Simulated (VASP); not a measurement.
A run of VASP 6.6.1 is set up as follows.

The input INCAR:

```
SYSTEM = H2S
PREC = Accurate
ENCUT = 400
EDIFF = 1E-6
ISMEAR = 0
SIGMA = 0.01
LREAL = .FALSE.
LASPH = .TRUE.
NELM = 100
ALGO = Normal
ISIF = 2
LWAVE = .FALSE.
LCHARG = .FALSE.
GGA = PE
NBANDS = 11
ISYM = 0
```

The input KPOINTS:

```
regular mesh
0
G
  1 1 1
  0 0 0
```

Contents of POSCAR:

```
H2S                                     
1.0
   12.3255669104      0.0000000000      0.0000000000
    0.0000000000     12.8255669104      0.0000000000
    0.0000000000      0.0000000000     13.3255669104
  S               H             
     1     2
Selective dynamics
Direct
     0.5240426748000004    0.5082814983000006    0.4599902109999974   F   F   F
     0.5102518241523043    0.4295442893792950    0.5260118629908058   T   T   T
     0.4639902196553888    0.5735585309224360    0.5168398112876869   T   T   T
```

Potentials or basis: VASP PAW PBE potentials, release 64 (S, H).

Command:

```bash
$ cat potpaw_PBE.64/S/POTCAR potpaw_PBE.64/H/POTCAR > POTCAR
$ mpirun -np 4 vasp_gam > vasp.out
```

Q: Predict the gap between the frontier levels.

A: 5.37 eV.

Q: What does it give for the largest force?

A: 0.012 eV/Å.

Forces on the atoms (eV/Å):
```
S   -0.006 -0.001  0.011
H    0.000  0.011 -0.006
H    0.006 -0.009 -0.005
```

Expect the measured gap to be larger: semilocal functionals such as PBE lack the derivative discontinuity.

Cost: the PBE single point behind this (3 atoms in its input) took 53 s of wall time on 4 MPI ranks of Intel Xeon Platinum 8375C (Ice Lake). The host was shared with other jobs, which can slow a run.
